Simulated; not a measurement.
The elements of this relaxed trial crystal are hidden behind letters.

```
lattice vectors (Å)
   3.8015    2.1948    6.4738
  -3.8015    2.1948    6.4738
   0.0000   -4.3896    6.4738
fractional positions
X 0.4385 0.4385 0.4385
X 0.5615 0.5615 0.5615
X 0.4390 0.9372 0.4390
X 0.5610 0.0628 0.5610
X 0.4390 0.4390 0.9372
X 0.5610 0.5610 0.0628
X 0.0589 0.0589 0.5626
X 0.5626 0.0589 0.0589
X 0.0589 0.5626 0.0589
X 0.9411 0.9411 0.4374
X 0.4374 0.9411 0.9411
X 0.9411 0.4374 0.9411
X 0.0628 0.5610 0.5610
X 0.9372 0.4390 0.4390
Z 0.9294 0.9294 0.9294
Z 0.0706 0.0706 0.0706
```

Method: DFT PBE, scalar-relativistic, plane waves, PAW. The final run on the 16-atom cell used 420 eV, a Γ-centred 6×6×6 mesh, 0.10 eV smearing and no spin polarisation.

| Item | Value |
| --- | --- |
| Space group | R-3m (No. 166) |
| Conventional cell | a = 7.603 Å, c = 19.422 Å |
| Volume per atom | 20.26 Å³ |
| Density | 2.33 g/cm³ |
| Formation energy | +0.03 eV/atom |
| Gap on the 6×6×6 mesh of the 16-atom cell | 0 eV (a metal) |

Energies are uncorrected and count from the elements' standard states at the same level.

**Question.** X is a p-block element of period 3 and Z is a p-block element of period 3. Which elements are they?

**Answer.** X = Si, Z = P, so the formula is Si7P. Density times volume gives a mean mass of 2.33 × 20.26/1.6605 = 28.4 u per atom, and this set has 28.4 u. Among the elements that the hints allow, noble gases aside, only these give it. Si on a site of symmetry 3m has 4 Si at 2.34–2.39 Å; Si on a site of symmetry m is surrounded by 4 Si at 2.34–2.39 Å; around P lie 3 Si at 2.29 Å and 1 P at 2.74 Å; 1 more site not described.

A structure relaxed within its symmetry needn't be a true minimum. Another cell of the same search, in P-3m1, lies 34 meV/atom lower, so this cell isn't the stable form at this level.

Time and hardware: 3 of the runs behind this (PBE cell relaxation; inputs of 16 atoms) needed 30 s to 2.9 min of wall time each, on one thread of Intel Xeon Platinum 8488C (Sapphire Rapids). Launch command: `dft run input.yaml --threads 1 --pin off --max-ram 2560MiB --backend cpu --events-out ev --progress --plain --runs-dir out`. The hosts were shared, so the times are rough. The program was a development build.
